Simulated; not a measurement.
# Notes on a calculation: LuSb in the WC-type structure

Method: PBE, scalar-relativistic; no spin polarisation; PAW, 420 eV, 10×10×8 k-mesh, Gaussian smearing of 0.05 eV; PAW files: the program's generated set soft_2.

This is a trial structure: such lanthanide and actinide compounds mostly take the rock-salt structure.

The start:

```yaml
crystal:
  lattice:
    - [4.04924, 0.00000, 0.00000]
    - [-2.02462, 3.50674, 0.00000]
    - [0.00000, 0.00000, 3.95185]
  atoms:
    - { symbol: Lu, position: [0.00000, 0.00000, 0.00000] }
    - { symbol: Sb, position: [0.66667, 0.33333, 0.50000] }
```

The runs in order:

| run | level | k-mesh | kind | V (Å³/atom) | P (GPa) | E − E(final) (meV/atom) | gap on the mesh (eV) |
| --- | --- | --- | --- | --- | --- | --- | --- |
| 1 | PBE | 10×10×8 | cell and atoms relaxed | 29.28 | 0.0 | 0.0 | metal |

The final structure (symmetry read at 0.01 Å). Symmetry: P-6m2, No. 187, hexagonal system. Conventional cell: a = 4.206 Å, b = 4.206 Å, c = 3.823 Å, α = 90.00°, β = 90.00°, γ = 120.00°. Lu (site symmetry -6m2) is surrounded by 6 Sb at 3.09 Å. Sb (site symmetry -6m2) is surrounded by 6 Lu at 3.09 Å. (Neighbours are counted to 15 % beyond the shortest distance.)

At the final geometry the gap, band path included, is zero (metallic). The equation of state gives B0 = 57 GPa and B0′ = 4.0. Against the elements' standard states, run alike and uncorrected, the formation energy is -0.75 eV/atom. The runs in the table took roughly 1 core-minutes.

**Why it comes out so.**

Formal charges Lu³⁺, Sb³⁻ balance and leave closed shells on every ion, yet the run finds no gap: the anions' valence bands overlap the cations' empty bands by 0.2 eV on the mesh. Semilocal functionals make gaps too small, by up to about 1 eV in such compounds, so the real crystal may have a narrow gap or be a semimetal.

Bader charges against formal ones: Lu +1.54 (+3), Sb −1.54 (−3). The cations give up 51 % of the formal charge; Bader charges stay under formal ones because the anions' density reaches into the cations' basins, the more so the higher the formal charge and the softer the anion.

Spin–orbit coupling, which matters for such heavy elements, is left out.

Hardware for the timed runs behind this: 2 threads of Arm Neoverse V2. The hosts were shared, and the program was a development build.
